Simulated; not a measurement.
ZrS₂ in the CdI2-type structure

Computed with an electronic-structure code (plane waves, PAW, 420 eV cutoff): PBE, scalar-relativistic, no spin polarisation, 10×10×6 k-mesh, Gaussian smearing of 0.05 eV; PAW files: the program's generated set soft_2.

```xyz
3
Lattice="3.6852 0.0000 0.0000 -1.8426 3.1915 0.0000 0.0000 0.0000 6.7578" Properties=species:S:1:pos:R:3 pbc="T T T"
Zr    0.0000    0.0000    0.0000
S     0.0000    2.1276    1.4484
S     1.8426    1.0638    5.3094
```

The compound is reported in the structure type of the start.

The cell above was scaled in volume, and shape and atoms were relaxed at each volume within its symmetry. Energies are counted from the cell above.

The cell is relaxed to zero pressure at this level.

```csv
V (Å³/atom),ΔE (meV/atom),P (GPa),gap on the mesh (eV)
25.04,0.9,0.21,1.09
25.43,0.4,0.11,1.10
25.96,0.1,0.04,1.12
26.49,0.0,0.01,1.14
27.02,0.1,-0.04,1.15
27.55,0.2,-0.15,1.17
28.35,0.5,-0.07,1.17
29.14,?,?,?
```

(1) Fill in the withheld row.

(2) Can a bulk modulus be trusted from these points?

Answers:

(1) ΔE (meV/atom): 0.8, P (GPa): -0.07, gap on the mesh (eV): 1.18.

(2) No. The energies are smooth (scatter 0.01 meV/atom), but the pressures don't fall steadily as the cell grows, and the fit's B0′ of 19.0 is out of the usual range: the curve is too flat or too lopsided over this range, as for soft or weakly bound crystals, and a third-order form can't fix it.

Kohn–Sham gaps of semilocal functionals lie under measured ones, often by a third or more. The structure is built of weakly bound layers, and this functional has no dispersion term, so their spacing and all that hangs on it (volume, the soft elastic constants, low modes, dielectric constants) are poorly given.

Wall time of the runs with 3 atoms in the input, where recorded: PBE fixed-volume relaxation (7 runs), 8.8 to 15 s each; PBE single point, 20 s. They ran on 2 threads of Arm Neoverse V2. Launch command: `dft run input.yaml --threads 2 --pin off --max-ram 2662MiB --backend cpu --events-out ev --progress --plain --runs-dir out`. This isn't a like-for-like benchmark. The hosts were shared, and the program was a development build.
